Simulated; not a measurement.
BaO, h-MgO type: a field-response calculation (clamped ions) (r2SCAN). The cell was relaxed beforehand with r2SCAN.

```yaml
crystal:
  lattice:
    - [4.5369926382, 0.0, 0.0]
    - [-2.2684963191, 3.9291508815, 0.0]
    - [0.0, 0.0, 5.5792976285]
  atoms:
    - { symbol: Ba, position: [0.3333333333, 0.6666666667, 0.25] }
    - { symbol: Ba, position: [0.6666666667, 0.3333333333, 0.75] }
    - { symbol: O, position: [0.6666666667, 0.3333333333, 0.25] }
    - { symbol: O, position: [0.3333333333, 0.6666666667, 0.75] }
kpoints:
  mp_grid: { grid: [6, 6, 4] }
hamiltonian:
  xc: r2scan
scf:
  occupations: { method: fixed }
dielectric: {}
```

The output follows, shortened, with numbered blanks.
```
Pseudopotential: Ba, paw, valence charge 10, recommended cutoff 500 eV (meta_gga)
Pseudopotential: O, paw, valence charge 6, recommended cutoff 500 eV (meta_gga)
Functional definition: r2SCAN
Crystal: 4 atoms, lattice volume = 99.460 Å³
[1]
Bands: 20, of which v1, the nominal top of the filled ones, is band 16 counted from 1 (15 counted from 0)
Symmetry: 24 space group operations
k-points: 47 of 144 (irreducible under 2 space group operations, time reversal used)
SCF converged after 9 iterations
Free energy (F): -13071.755906 eV
Fermi energy:    6.596861 eV
--- Dielectric response (ions clamped): 3 representative field directions + reference, inside a basis on a mesh of 384 k-points ---
  ε∞ (high-frequency dielectric tensor):
[2]
  Born effective charges Z* (e; rows j = field, columns β = displacement):
    site 0:
[3]
    site 1:
[4]
    site 2:
[5]
    site 3:
[6]
  ε∞ is read to err by 9.4e-3, Z* by 1.2e-2 e
```

Task: What stood in the gaps? They hold the Born charges, ε∞ (with the ionic part, where printed), cutoff and plane waves at Γ.

Result:
```
[1]
Basis set: ecut = 500 eV, 2535 PW (Γ)
[2]
        3.463066     0.000000     0.000000
        0.000000     3.463066     0.000000
        0.000000     0.000000     3.401851
[3]
         2.41432    0.00000    0.00000
         0.00000    2.41432    0.00000
         0.00000    0.00000    2.57994
[4]
         2.41432    0.00000    0.00000
         0.00000    2.41432    0.00000
         0.00000    0.00000    2.57994
[5]
        -2.41432    0.00000    0.00000
         0.00000   -2.41432    0.00000
         0.00000    0.00000   -2.57994
[6]
        -2.41432    0.00000    0.00000
         0.00000   -2.41432    0.00000
         0.00000    0.00000   -2.57994
```

Run as `dft run input.yaml --threads 2 --pin off --max-ram 2211MiB --backend cpu --events-out ev --progress --plain --runs-dir out`.

The calculation is spin-unpolarised, and the structure need not be a phase that has been made.

The runs are scalar-relativistic, without spin-orbit coupling.

Run times: 4 timed runs behind this (inputs of 4 atoms) took 13 s to 4.6 min of wall time each, on 2 threads (processor not recorded). For example: r2SCAN relaxation, 53 s. The program was a development build.
